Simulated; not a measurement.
# AlAs: the band gap up the ladder of functionals

One table from this session's results is given with a row withheld; the runs are named, their logs left out.

Program: an electronic-structure code. PAW datasets, plane waves. These are computed values for a spin-unpolarised cell that may be hypothetical; none is a measurement.

## The cell

The cell was relaxed beforehand with r2SCAN.

Space group P6_3mc (No. 186), hexagonal; a = 4.011 Å, c = 13.139 Å in the conventional setting, 22.88 Å³ an atom. Near Al stand 4 As at 2.46 Å; near Al stand 4 As at 2.46–2.47 Å; near As stand 4 Al at 2.46 Å; near As stand 4 Al at 2.46–2.47 Å.

Structure file:

```cif
data_structure
_symmetry_space_group_name_H-M 'P 1'
_symmetry_Int_Tables_number 1
_cell_length_a 4.0109
_cell_length_b 4.0109
_cell_length_c 13.1391
_cell_angle_alpha 90.000
_cell_angle_beta 90.000
_cell_angle_gamma 120.000
_cell_volume 183.05
loop_
_atom_site_label
_atom_site_type_symbol
_atom_site_fract_x
_atom_site_fract_y
_atom_site_fract_z
_atom_site_occupancy
Al1 Al 0.00000 0.00000 0.00009 1
Al2 Al 0.33333 0.66667 0.25002 1
Al3 Al 0.00000 0.00000 0.50009 1
Al4 Al 0.66667 0.33333 0.75002 1
As1 As 0.00000 0.00000 0.18712 1
As2 As 0.33333 0.66667 0.43778 1
As3 As 0.00000 0.00000 0.68712 1
As4 As 0.66667 0.33333 0.93778 1
```

Set-up of the first run:

input.yaml reads:

```yaml
crystal:
  lattice:
    - [4.0109054708, 0.0, 0.0]
    - [-2.0054527354, 3.4735460299, 0.0]
    - [0.0, 0.0, 13.1390525208]
  atoms:
    - { symbol: Al, position: [0.0, 0.0, 9.09524e-05] }
    - { symbol: Al, position: [0.3333333333, 0.6666666667, 0.250017611] }
    - { symbol: Al, position: [0.0, 0.0, 0.5000909524] }
    - { symbol: Al, position: [0.6666666667, 0.3333333333, 0.750017611] }
    - { symbol: As, position: [0.0, 0.0, 0.1871160771] }
    - { symbol: As, position: [0.3333333333, 0.6666666667, 0.4377753597] }
    - { symbol: As, position: [0.0, 0.0, 0.6871160771] }
    - { symbol: As, position: [0.6666666667, 0.3333333333, 0.9377753597] }
kpoints:
  mp_grid: { grid: [12, 12, 2] }
  band_path:
    path:
      - [[0.0, 0.0, 0.0], [0.5, 2.862191875004e-17, 0.0], [0.3333333333333, 0.3333333333333, 0.0], [0.0, 0.0, 0.0], [0.0, 0.0, 0.5], [0.5, 2.862191875004e-17, 0.5], [0.3333333333333, 0.3333333333333, 0.5], [0.0, 0.0, 0.5]]
      - [[0.5, 2.862191875004e-17, 0.5], [0.5, 2.862191875004e-17, 0.0]]
      - [[0.3333333333333, 0.3333333333333, 0.5], [0.3333333333333, 0.3333333333333, 0.0]]
    npoints: 10
hamiltonian:
  xc: pbe
scf:
  occupations: { method: fermi_dirac, width: 0.02 }
  n_extra_bands: 6
output:
  forces: true
  stress: true
  eigenvalues: true
```

On the command line:

```console
> dft run input.yaml --threads 2 --pin off --max-ram 29491MiB --backend cpu --events-out ev --progress --plain --runs-dir out
```

Steps of the session up to this table: Band structure with PBE; r2SCAN at the same geometry; HSE06 at the same geometry; PBE+SOC; PBE0.

One of the session's tables, all rows but one given; the rest of the session is left out.

| level | gap (eV) |
| --- | --- |
| PBE | 1.65 |
| r2SCAN | 2.03 |
| HSE06 | 2.30 |
| PBE+SOC | ? |
| PBE0 | 2.96 |

Q: Estimate the row for PBE+SOC from the others.

As computed: gap (eV): 1.54. In the column «gap (eV)» it is the lowest.

Meshes: PBE 12×12×2, r2SCAN 12×12×2, HSE06 6×6×2, PBE+SOC 12×12×2, PBE0 6×6×2

In words: The gap runs from 1.54 eV (PBE+SOC) to 2.96 eV (PBE0). Against HSE06, PBE is short by 0.65 eV, at 72 % of it, and r2SCAN 88 %. PBE0 lies 0.65 eV above HSE06, which differs from it by screening the long-range exchange.

Caveats from the session: Warnings in the runs' records: stress exchange threshold loose, stress scf threshold loose.

Run times: 5 timed runs behind this (inputs of 8 atoms) took 14 to 76 s of wall time each (median 23 s), on 2 threads of AMD EPYC 7R13 (Zen 3), plus one NVIDIA H100 GPU for 3 of the runs. Among them: PBE band structure, 20 s on 2 threads; r2SCAN single point, 23 s on 2 threads; HSE06 single point, 69 s on one NVIDIA H100 GPU, with 2 threads; PBE0 single point, 76 s on one NVIDIA H100 GPU, with 2 threads. The times give a sense of scale, and aren't a controlled comparison. The hosts were shared with other jobs. The program was a development build.
